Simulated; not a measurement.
# Group exchange: C3H8S + CH4S2 → C3H8S2 + CH4S

Species: C3H8S (1-propanethiol) `CCCS`, singlet; CH4S2 `CSS`, singlet; C3H8S2 (1,3-propanedithiol) `SCCCS`, singlet; CH4S (methanethiol) `CS`, singlet. The partners trade H for SH: C–H and S–SH bonds give way to C–SH and S–H.

Shapes, held fixed at every level: PBE0-D4/def2-TZVP. Flexible molecules stand in one conformer, not always the lowest. Programs: an electronic-structure code. Electronic energies: no zero-point or thermal term.

```tsv
level	kind	ΔE (kJ/mol)	less CCSD(T)/CBS estimate	core time (sum over the molecules)
B3LYP-D4/def2-TZVPP	global hybrid	+29.2	+6.9	49 s
PBE0-D4/def2-TZVPP	global hybrid	+27.9	+5.6	32 s
wB97M-V/def2-TZVPP	range-separated hybrid	+24.0	+1.7	1.9 min
wB97X-V/def2-TZVPP	range-separated hybrid	+21.9	-0.4	78 s
MP2/def2-TZVPP	perturbation theory	+18.4	-3.9	–
CCSD(T)/def2-TZVPP	coupled cluster or CI	+17.2	-5.1	16 min
CCSD(T)/CBS estimate	coupled cluster or CI	+22.3	0.0	20 min
```

The highest level, CCSD(T)/CBS estimate, gives ΔE = +22.3 kJ/mol; the levels span +17.2 to +29.2. The column of differences is taken from that level and isn't an error. No measured value is set beside it here. The CBS estimate extrapolates MP2 from def2-TZVPP and def2-QZVPP and adds CCSD(T) − MP2 in the triple-zeta set, cores frozen. Core time is wall time times threads, on shared x86 and Arm servers, and rough.

Cost: 24 of the runs behind this (inputs of 6 to 13 atoms) took 0.35 s to 2 min of wall time each (median 4.7 s), on 1 to 4 threads of various Arm Neoverse and Intel Xeon processors (where recorded). Some hosts were shared, and the program was a development build.
